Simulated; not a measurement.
Calculated with an electronic-structure code: YSe$_{2}$, relaxation

Input:

```yaml
crystal:
  lattice:
    - [3.528378, 0.0, 0.0]
    - [-1.764189, 3.05567, 0.0]
    - [-1.764189, 1.018557, 6.92814]
  atoms:
    - { symbol: Se, position: [0.7497, 0.2503, 0.249] }
    - { symbol: "Y", position: [0.3333, 0.6667, 0.0] }
    - { symbol: Se, position: [0.5833, 0.4167, 0.75] }
  symmetry: { tolerance: 0.0003 }
kpoints:
  mp_grid: { grid: [8, 8, 8], shift: [0, 0, 0] }
magnetization:
  spin_polarized: false
scf:
  occupations: { method: fermi_dirac }
  lower_state_search: "off"
hamiltonian:
  pseudopotentials: { kind: paw }
  xc: r2scan
basis:
  ecutwfc: 500
  fft_grid_basis: typed
relax:
  max_steps: 80
  f_tol: 0.03
output:
  forces: true
  stress: true
  eigenvalues: true
  bader: true
  populations: true
  elf: true
  write_potential: true
  volumetric_format: npy
  dos:
    e_range: [-12, 8]
    de: 0.05
    projected: { site_lists: { Se: [Se], "Y": ["Y"] } }
  write_density: true
checkpoint:
  read: saved_state
```

Run with:

```bash
dft run input.yaml --threads 2 --pin off --max-ram 3584MiB --backend cpu --events-out ev --progress --plain --runs-dir out
```

Origin of the cell: a known structure type with other elements, at an estimated volume, so it need not be a known compound.

The smearing width isn't typed, so it takes its default of 0.1 eV.

The saved state is a converged single point of the same cell.

Steps:

| step | ΔF (meV/atom) | max force component (eV/Å) | SCF iterations | step was |
| --- | --- | --- | --- | --- |
| 1 | 0.0 | 2.022 | 5 | accepted |
| 2 | -139.8 | 0.120 | 6 | accepted |
| 3 | -140.1 | 0.035 | 5 | accepted |
| 4 | -140.2 | 0.026 | 4 | accepted |

Step 1, with forces in eV/Å:

```xyz
3
Lattice="3.528 0.000 0.000 -1.764 3.056 0.000 -1.764 1.019 6.928" Properties=species:S:1:pos:R:3:forces:R:3 pbc="T T T" step=1
Se    1.764    1.019    1.725    0.000    0.000    2.021
Y     0.000    2.037    0.000    0.000    0.000   -0.045
Se    0.000    2.037    5.196    0.000    0.000   -1.976
```

Step 2, with forces in eV/Å:

```xyz
3
Lattice="3.528 0.000 0.000 -1.764 3.056 0.000 -1.764 1.019 6.928" Properties=species:S:1:pos:R:3:forces:R:3 pbc="T T T" step=2
Se    1.764    1.019    1.920    0.000    0.000    0.120
Y     0.000    2.037   -0.002    0.000    0.000   -0.046
Se    0.000    2.037    5.003    0.000    0.000   -0.075
```

Step 3, with forces in eV/Å:

```xyz
3
Lattice="3.528 0.000 0.000 -1.764 3.056 0.000 -1.764 1.019 6.928" Properties=species:S:1:pos:R:3:forces:R:3 pbc="T T T" step=3
Se    1.764    1.019    1.931    0.000    0.000    0.011
Y     0.000    2.037   -0.004    0.000    0.000   -0.035
Se    0.000    2.037    4.993    0.000    0.000    0.024
```

Step 4, with forces in eV/Å:

```xyz
3
Lattice="3.528 0.000 0.000 -1.764 3.056 0.000 -1.764 1.019 6.928" Properties=species:S:1:pos:R:3:forces:R:3 pbc="T T T" step=4
Se    1.764    1.019    1.932    0.000    0.000    0.009
Y     0.000    2.037   -0.005    0.000    0.000   -0.026
Se    0.000    2.037    4.994    0.000    0.000    0.017
```

| Quantity | Value |
| --- | --- |
| Free energy lowered by | 140.2 meV/atom |
| Final pressure | 7.32 GPa |
| Relaxation steps listed | 4 |

Caveats: no moments, though an odd count or open d shells may carry them; the SCF threshold is looser than advised for a stress; the relaxation held the start's symmetry, so the end may be a saddle point.

The run took 75 s on 2 threads of Arm Neoverse V2, on a shared host, peak memory 0.61 GiB, from a saved density.
